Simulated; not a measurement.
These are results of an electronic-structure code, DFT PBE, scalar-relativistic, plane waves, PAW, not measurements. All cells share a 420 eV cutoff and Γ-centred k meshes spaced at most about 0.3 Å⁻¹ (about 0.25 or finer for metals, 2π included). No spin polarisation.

Each guess is relaxed in cell and atoms at zero pressure, on a coarse mesh first where it starts far from rest and then on a converged one. The steps can't lower the symmetry of the start, but it can rise. Energies are static (0 K, no zero-point motion).

Two unrelaxed guesses for PdPt₂Se₃:

A.

```
Pd Pt Se
1.0
     4.78873    0.00000    0.00000
     0.00000    4.78873    0.00000
     0.00000    0.00000    6.25356
Pd Pt Se
1 2 3
Direct
  0.50000 0.50000 0.00000
  0.00000 0.50000 0.00000
  0.50000 0.00000 0.00000
  0.50000 0.50000 0.31083
  0.50000 0.50000 0.68917
  0.00000 0.00000 0.00000
```

B.

```
Pd Pt Se
1.0
     6.35477    0.00000    0.00000
    -3.17739    5.50339    0.00000
     0.00000    0.00000    3.47950
Pd Pt Se
1 2 3
Cartesian
  0.0000 0.0000 0.0000
  3.1774 1.8344 0.0000
  0.0000 3.6689 0.0000
  1.5887 2.7517 1.7397
  3.1774 0.0000 1.7397
  -1.5887 2.7517 1.7397
```

Question: Do they relax into the same structure? If not, which is lower?

Answer: No. B ends lower, by 47 meV/atom. A: P4/mmm at 23.9 Å³/atom → P4/mmm at 30.6 Å³/atom; B: P6/mmm at 20.3 Å³/atom → P6/mmm at 21.8 Å³/atom. Counting Se atoms around Pd and Pt (those within 1.25 times the shortest such distance or 1.15 times the sum of covalent radii; the shortest distance is added where it is long for a bond), the end of A has Pd 2, Pt 2 and the end of B has Pd 12 from 3.7 Å, Pt 6. The end of A holds Se–Se pairs (shortest 2.36 Å); in the end of B the shortest Se–Se distance is 3.25 Å. End of A. Conventional cell: a = 5.093 Å, c = 7.083 Å. Around Pd lie 2 Se at 2.36 Å and 4 Pt at 2.55 Å; Pt has 2 Pd at 2.55 Å and 2 Se at 2.55 Å; Se on a site of symmetry 4mm is surrounded by 1 Se at 2.36 Å and 1 Pd at 2.36 Å; 1 more site not described. End of B. Conventional cell: a = 6.497 Å, c = 3.582 Å. Pd is surrounded by 2 Pd at 3.58 Å, 12 Se at 3.71 Å and 6 Pt at 3.75 Å; Pt is surrounded by 6 Se at 2.59 Å, 5 Pt at 3.58–3.75 Å and 3 Pd at 3.75 Å; Se is surrounded by 4 Pt at 2.59 Å, 4 Se at 3.25 Å, 2 Se at 3.58 Å and 4 Pd at 3.71 Å.

Ends held by symmetry can be saddle points. Neither end is the lowest form computed: that has Pd and Pt ordered on rock salt sites, space group P-3m1 (No. 164) and lies 0.57 eV/atom below the better end. Even the lowest of the cells shown lies +0.48 eV/atom against the elements. These runs have no spin–orbit coupling, which can matter for Pt. Some types were kept out of the candidates beforehand, so the set may lack a known form.
